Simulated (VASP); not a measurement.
Input of a VASP 6.6.1 run:

Contents of INCAR:

```
ALGO = Normal
EDIFF = 1E-6
ENCUT = 520
GGA = PE
ISIF = 2
ISMEAR = 0
LASPH = T
LCHARG = F
LREAL = F
LWAVE = F
NBANDS = 20
NELM = 100
PREC = Accurate
SIGMA = 0.1
```

Contents of KPOINTS:

```
k-points
0
Gamma
  6 6 6
```

The input POSCAR:

```
Ta2Si
1.0
    0.0000000000      2.8776833460      2.8776833460
    2.8776833460      0.0000000000      2.8776833460
    2.8776833460      2.8776833460      0.0000000000
Ta Si
2 1
Direct
    0.2500000000      0.2500000000      0.2500000000
    0.7500000000      0.7500000000      0.7500000000
    0.0000000000      0.0000000000      0.0000000000
```

Potentials or basis: VASP PAW PBE potentials, release 64 (Ta_pv, Si).

Launch:

```sh
$ cat potpaw_PBE.64/Ta_pv/POTCAR potpaw_PBE.64/Si/POTCAR > POTCAR
$ mpirun -np 1 vasp_std > vasp.out
```

**Question.** Predict the band gap on the k mesh.

**Answer.** None (metal or under the smearing width).

**Question.** What does it give for the pressure?

**Answer.** 33.8 GPa.

Caveat: the pressure on the cell as given is tens of GPa. The run has no spin-orbit coupling, so splittings on Ta are missing.

The PBE single point behind this (3 atoms in its input) took 14 s on one MPI rank of Intel Xeon 6975P-C (Granite Rapids). The host was shared with other jobs, which can slow a run.
